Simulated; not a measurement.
# Calculated with an electronic-structure code: SiRh, settings compared

Run with:

```bash
dft run input.yaml --threads 1 --pin off --max-ram 2560MiB --backend cpu --events-out ev --progress --plain --runs-dir out
```

The input file (plane waves):

```yaml
crystal:
  lattice:
    - [5.437936, 0.0, 0.0]
    - [0.0, 3.141636, 0.0]
    - [0.0, 0.0, 6.137491]
  atoms:
    - { symbol: Si, position: [0.19, 0.25, 0.57] }
    - { symbol: Si, position: [0.31, 0.75, 0.07] }
    - { symbol: Si, position: [0.69, 0.25, 0.93] }
    - { symbol: Si, position: [0.81, 0.75, 0.43] }
    - { symbol: Rh, position: [0.005, 0.25, 0.2] }
    - { symbol: Rh, position: [0.495, 0.75, 0.7] }
    - { symbol: Rh, position: [0.505, 0.25, 0.3] }
    - { symbol: Rh, position: [0.995, 0.75, 0.8] }
  symmetry: { tolerance: 0.0003 }
kpoints:
  mp_grid: { grid: [4, 6, 3], shift: [0, 0, 0] }
magnetization:
  spin_polarized: false
scf:
  occupations: { method: fermi_dirac }
hamiltonian:
  pseudopotentials: { kind: paw }
  xc: r2scan
basis:
  ecutwfc: 500
output:
  forces: true
  stress: true
  eigenvalues: true
```

Origin of the cell: a known structure type with other elements, at an estimated volume, so it need not be a known compound.

The smearing width isn't typed, so it takes its default of 0.1 eV.

Output of this run (shortened):

```
SCF iter   1: F=—  HF=-28223.677361 eV  Δρ=1.03e-2  dr2=1.17e-1  dr2_τ=1.33e-1  defer=5
SCF iter   2: F=—  HF=-28223.783648 eV  Δρ=6.05e-3  dr2=2.44e-2  dr2_τ=3.05e-3  defer=42
SCF iter   3: F=—  HF=-28223.780891 eV  Δρ=1.83e-3  dr2=3.93e-3  dr2_τ=2.09e-4  defer=42
SCF iter   4: F=—  HF=-28223.780304 eV  Δρ=4.76e-4  dr2=1.52e-4  dr2_τ=1.05e-5  defer=42
SCF iter   5: F=—  HF=-28223.780333 eV  Δρ=9.21e-5  dr2=8.60e-6  dr2_τ=2.96e-7  defer=42
SCF iter   6: F=—  HF=-28223.780341 eV  Δρ=3.43e-5  dr2=1.41e-6  dr2_τ=6.88e-8  defer=42
SCF iter   7: F=—  HF=-28223.780341 eV  Δρ=9.53e-6  dr2=1.13e-7  dr2_τ=4.17e-9  defer=42
SCF iter   8: F=-28223.780341 eV  HF=-28223.780341 eV  Δρ=1.75e-6  dr2=2.06e-9  dr2_τ=2.24e-10
SCF 1 converged in 8 iterations: F = -28223.780341 eV  dr2 = 2.06e-9
SCF converged after 8 iterations
Free energy (F): -28223.780341 eV
Harris-Foulkes:  -28223.780341 eV  (|F-HF|=8.88e-10)
Internal energy: -28223.656793 eV  (E = F + TS)
E sigma→0 (E₀):  -28223.718567 eV
Entropy (-TS):   -0.123549 eV (-15.444 meV/atom)
Fermi energy:    17.250078 eV
--- Per-component energies (eV) ---
  E_band       = -572.589906
  E_kinetic    = 2489.537972
  E_local      = -8599.857628  (includes V_loc(G=0)·N_el)
  E_nonlocal   = 1515.299991
  E_hartree    = 3259.265815
  E_xc         = -1088.085112
  E_vxc        = -1480.554940  (∫ρ·V_xc dr)
  E_paw        = -16496.294221  (= ΣΔE_a)
  E_vpaw       = -1111.535480  (= ΣTr[D̂ρ^β])
  E_aug_tail   = 0.002673  (compensation charges beyond the density's cutoff)
  E_vtau       = 95.986739  (kinetic-family band-sum trace: ∫τ·v_τ [+ j·A + Jᵃ·Aᵃ] dr)
  E_ewald      = -9301.740713
  E_core_change = -1.785570  (= ΣΔE_core)
  E_smearing   = -0.123549  (= −TS)
  Σ components = -28223.780341   (vs F -28223.780341, Δ=0.00e0)
--- Forces (eV/Å), atoms counted from 1 ---
  atom   1  Si    -0.663248     0.000000    -0.634626
[… 2 lines left out …]
  atom   4  Si     0.663248     0.000000     0.634626
  atom   5  Rh    -0.097456     0.000000     0.141290
  atom   6  Rh     0.097456     0.000000     0.141290
  atom   7  Rh    -0.097456     0.000000    -0.141290
  atom   8  Rh     0.097456     0.000000    -0.141290
  max |Σ_I F_I| component: 1.11e-16 eV/Å
--- Stress (GPa, compression-positive) ---
       14.276353       0.000000       0.000000
        0.000000      12.063881       0.000000
        0.000000       0.000000      14.193819
  P = ⅓ Tr σ = 13.5114 GPa (135.114 kbar)
```

The same input was run again with these changes:

1. `accuracy` default → medium
2. `basis.ecutwfc` 500 → "200 eV"; `scf.algorithm` default → density_mixing
3. `scf.lower_state_search` default → "off"; `crystal.symmetry` { tolerance: 0.0003 } → { detect: false }
4. `magnetization` { spin_polarized: false } → { spin_polarized: true } (starts: small); typed moments: Si1 0.2, Si2 0.2, Si3 0.2, Si4 0.2, Rh5 0.2, Rh6 0.2, Rh7 0.2, Rh8 0.2

```tsv
run	end	SCF iterations	P (GPa)	max force component (eV/Å)	moment (μB)	ΔE(σ→0) (meV/atom)
base	converged	8	13.51	0.663	–	0
1	converged	8	13.51	0.663	–	0.00
2	converged	8	18.81	0.665	–	5357.54
3	converged	10	13.51	0.663	–	0.00
4	converged	17	13.51	0.663	0.00	0.00
```

Energies are compared only where functional, datasets, charge and starting cell are the same.

Not properties of the system: run 2 (too coarse or loose: `basis.ecutwfc` = "200 eV").

Caveats of the base run: no moments, though an odd count or open d shells may carry them; the k mesh is coarse if the cell is a metal.

Run 2: the cutoff lies below the datasets' advice.
Run 4: a starting moment was lost.

Time of the base run: 13 s on 1 thread of Intel(R) Xeon(R) Platinum 8488C (Sapphire Rapids) (shared host), peak memory 0.65 GiB, from the program's own first density.
